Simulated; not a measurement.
## Structures of Cs$_{3}$Ge: which is lowest?

Plane-wave DFT with scalar-relativistic PAW potentials, cutoff 420 eV, Γ-centred meshes chosen by cell and gap, Gaussian smearing with energies taken to zero width. Every cell was relaxed (cell and atoms) in a run of its own, within the symmetry of its start. Functional: PBE.

Relaxed structures (starts from databases or built by putting these elements on another compound's sites):
A. Pm-3n, 8 atoms in the computed cell, a = 7.538 Å; sites (symmetry × multiplicity) Cs -4m.2 × 6, Ge m-3. × 2; start: built
B. Fm-3m, 4 atoms in the computed cell, a = 9.335 Å; sites (symmetry × multiplicity) Cs -43m × 8 + m-3m × 4, Ge m-3m × 4; start: built

Problem. Rank them by energy. Could pressure change the order?

Solution.
```csv
structure,group,E − E(lowest) (meV/atom),V (Å³/atom),gap on mesh (eV)
B,Fm-3m,0.0,50.83,0.00
A,Pm-3n,32,53.53,0.00
```

B is lowest, 32 meV/atom under A. The lowest is also the densest of these, so pressure wouldn't bring one of the others in at first order. Other structures may lie lower than all of these, and vibrations aren't counted.

Spin-orbit coupling is left out, which matters for the bands of heavy elements.

Of two timed runs behind this (PBE cell relaxation; inputs of 4 to 8 atoms), the shorter took 27 s of wall time and the longer 51 s, on one thread of Intel Xeon 6975P-C (Granite Rapids). Launch command: `dft run input.yaml --threads 1 --pin off --max-ram 2560MiB --backend cpu --events-out ev --progress --plain --runs-dir out`. The hosts were shared, and the program was a development build.
